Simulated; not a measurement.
**Zn started on an Al site and an Al vacancy, 5.67 Å apart on the ideal sites in zincblende AlAs, 63 atoms, charge −1**

All numbers come from an electronic-structure code (PAW, plane waves, no spin–orbit coupling) at the single k point (¼, ¼, ¼) without its symmetry partners. The atoms were relaxed with PBEsol in a fixed cell; other functionals are single points on those atoms unless said otherwise. The valence top and gap of the host come from its small cell on a dense mesh, with the band extrema sought between the mesh points, lined up by the mean potential, PBEsol gap 1.34 eV, r²SCAN gap 1.81 eV. The charge correction uses an assumed dielectric constant of 10.1.

Cell: a = 11.348 Å, b = 11.348 Å, c = 11.348 Å, α = 90.00°, β = 90.00°, γ = 90.00°.

Nearest atoms after relaxation, from the placed atom (for vacancies from the middle of the vacant sites): As at 2.43 Å, As at 2.44 Å, As at 2.45 Å, As at 2.45 Å.

Chemical potentials μ are those of reference phases of the elements at zero temperature by the same functional (the usual solids, diamond for C, grey Sn, and the molecules H2, N2, O2, F2, Cl2, Br2 and S8).

| functional | E(defect) − E(host) − Σ nμ + q·E_VBM (eV) | monopole (eV) | alignment (eV) | formation energy at E_F = VBM (eV) | moment (μB) | wall time, shared host |
| --- | --- | --- | --- | --- | --- | --- |
| PBEsol | 5.29 | 0.18 | 0.04 | 5.51 | 1.0 | 7.8 s on NVIDIA GB200 (relaxation) |
| r²SCAN | 6.18 | 0.18 | 0.04 | 6.40 | 1.0 | 8 s on NVIDIA GB200 |

How does the monopole term follow by hand for this cubic cell?

q²·α·e²/(4πε₀)/(2εL) with the Madelung constant α = 2.837 and e²/4πε₀ = 14.40 eV·Å: 1 × 2.837 × 14.40 / (2 × 10.1 × 11.348) = 0.18 eV.

r²SCAN one-electron levels near the gap (the ten most localised at most), from the host's valence top, not corrected for the charge's images:

```tsv
level (eV)	spin	filling	atoms sharing it	element of the atom with most weight
-0.29	up	1.00	21.0	spread
-0.16	up	1.00	22.6	spread
-0.15	down	1.00	26.4	spread
-0.12	down	1.00	23.5	spread
-0.07	up	1.00	37.8	spread
0.17	down	0.00	14.8	As
0.19	up	0.00	7.1	As
0.45	down	0.00	7.1	As
```

The charge may sit partly in a band of the host, at the cell's one k point and not at the band edge; then the formation energy is too high and the charge correction doesn't apply as it stands.

All elements are taken at their own reference at once; growth conditions shift these energies, within the limits that competing phases set.

One k point and a cell of this size can leave errors of several tenths of an eV in such numbers.
